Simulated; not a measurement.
A crystal relaxed with r2SCAN in a plane-wave code has space group P-4m2 (No. 115) and a = 3.326 Å, c = 9.485 Å.

```tsv
atom	site	x	y	z
P	2e	0.0000	0.0000	0.2359
Xx	2g	0.0000	0.5000	0.1177
P	1b	0.5000	0.5000	0.0000
Xx	2g	0.0000	0.5000	0.6509
Sb	1c	0.5000	0.5000	0.5000
```

The r2SCAN gap is indirect, 0.65 eV (Γ to Z), below the direct gap of 0.72 eV at Γ. The HSE06 gap is indirect, 1.22 eV (Γ to Z), below the direct gap of 1.28 eV at Γ. Meshes: r2SCAN 8×8×4, HSE06 4×4×2. r2SCAN's ε∞ is 9.4 along x and y, 9.6 along z.

Problem. Which element is Xx?
A. Tl
B. B
C. Ga
D. Al

Solution. B. Xx is B: B4SbP3, ordered on the zincblende lattice (P-4m2) with 8 atoms a cell. P is surrounded by 4 B at 1.98–2.01 Å; B is surrounded by 4 P at 2.00–2.01 Å; P is surrounded by 4 B at 2.00 Å; B is surrounded by 2 P at 1.98 Å and 2 Sb at 2.19 Å; Sb is surrounded by 4 B at 2.19 Å and 4 Sb at 3.33 Å.

No spin polarisation and no zero-point or thermal motion; the cell was built from a prototype and may be hypothetical.

Spin-orbit coupling is left out, which matters wherever the heavy atoms make up the band edges.

The meshes of the hybrids are coarse, so their gaps aren't converged to the digits shown.

Cost: 7 timed runs behind this (inputs of 8 atoms) took 5.7 to 60 s of wall time each (median 25 s), on 4 threads of Arm Neoverse V2. Of these: r2SCAN single point, 8.7 s; r2SCAN relaxation, 25 s; HSE06 single point, 31 s. This isn't a like-for-like benchmark. The hosts were shared, so the times are rough. The program was a development build.
